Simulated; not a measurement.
# Relaxation path: SnAs (GaSe-type layer)

DFT, LDA, PAW with the program's default frozen-core files, scalar-relativistic; a Γ-centred 12×12×1 k mesh, Fermi–Dirac smearing of 0.02 eV, no spin polarisation. The run relaxes the plane's vectors and the atoms.

Command: `dft run input.yaml --threads 2 --pin off --max-ram 5120MiB --backend cpu --events-out ev --progress --plain --runs-dir out` It took 68 s on 2 threads of Arm Neoverse V1 (shared host), peak memory 0.67 GiB.

```yaml
crystal:
  lattice:
    - [3.999, 0.0, 0.0]
    - [-1.9995, 3.4632355897, 0.0]
    - [0.0, 0.0, 22.0]
  atoms:
    - { symbol: Sn, position: [0.3333333333, 0.6666666667, 0.5631818182] }
    - { symbol: Sn, position: [0.3333333333, 0.6666666667, 0.4368181818] }
    - { symbol: As, position: [0.6666666667, 0.3333333333, 0.6159545455] }
    - { symbol: As, position: [0.6666666667, 0.3333333333, 0.3840454545] }
  periodic: [true, true, false]
kpoints:
  mp_grid: { grid: [12, 12, 1] }
scf:
  occupations: { method: fermi_dirac, width: 0.02 }
hamiltonian:
  xc: lda
  pseudopotentials: { kind: paw }
output:
  forces: true
  stress: true
relax:
  f_tol: 0.01
  max_steps: 60
  cell: {}
```

The program lengthens the vector along the normal, which doesn't repeat.

Each step lists its free energy a cell above the last geometry, the cell vectors (Å), and Cartesian positions (Å) with forces (eV/Å).

The first step:

```
step 1  dF = 33.69 meV
  cell 3.9990 0.0000 0.0000  -1.9995 3.4632 0.0000  0.0000 0.0000 34.0040
  Sn 0.0000 2.3088 12.3900   0.0000 0.0000 -0.3207
  Sn 0.0000 2.3088 9.6100   0.0000 0.0000 0.3207
  As 1.9995 1.1544 13.5510   0.0000 0.0000 0.4931
  As 1.9995 1.1544 8.4490   0.0000 0.0000 -0.4931
```

Spin–orbit coupling is left out, which matters for the heavy atoms. The PAW files were made under PBE.

**Question.** Where does the relaxation end, and by which steps?

**Answer.** After 4 geometries, with a shortest distance of 2.609 Å. The further steps:
```
step 2  dF = 62.59 meV  (not accepted)
  cell 3.9692 0.0000 0.0000  -1.9846 3.4374 0.0000  0.0000 0.0000 34.0040
  Sn 0.0000 2.2916 12.4287   0.0000 0.0000 0.3533
  Sn 0.0000 2.2916 9.5713   0.0000 0.0000 -0.3533
  As 1.9846 1.1458 13.7451   0.0000 0.0000 -0.6542
  As 1.9846 1.1458 8.2549   0.0000 0.0000 0.6542
step 3  dF = 0.08 meV
  cell 3.9875 0.0000 0.0000  -1.9938 3.4533 0.0000  0.0000 0.0000 34.0040
  Sn 0.0000 2.3022 12.4033   0.0000 0.0000 -0.0204
  Sn 0.0000 2.3022 9.5967   0.0000 0.0000 0.0204
  As 1.9938 1.1511 13.6307   0.0000 0.0000 0.0036
  As 1.9938 1.1511 8.3693   0.0000 0.0000 -0.0036
step 4  dF = 0.00 meV
  cell 3.9858 0.0000 0.0000  -1.9929 3.4518 0.0000  0.0000 0.0000 34.0040
  Sn 0.0000 2.3012 12.4016   0.0000 0.0000 0.0031
  Sn 0.0000 2.3012 9.5984   0.0000 0.0000 -0.0031
  As 1.9929 1.1506 13.6305   0.0000 0.0000 -0.0019
  As 1.9929 1.1506 8.3695   0.0000 0.0000 0.0019
step 5  dF = 0.15 meV  (same geometry on a basis chosen anew; earlier energies don't compare to the last digit)
  cell 3.9858 0.0000 0.0000  -1.9929 3.4518 0.0000  0.0000 0.0000 34.0040
  Sn 0.0000 2.3012 12.4016   0.0000 0.0000 0.0030
  Sn 0.0000 2.3012 9.5984   0.0000 0.0000 -0.0030
  As 1.9929 1.1506 13.6305   0.0000 0.0000 -0.0018
  As 1.9929 1.1506 8.3695   0.0000 0.0000 0.0018
```
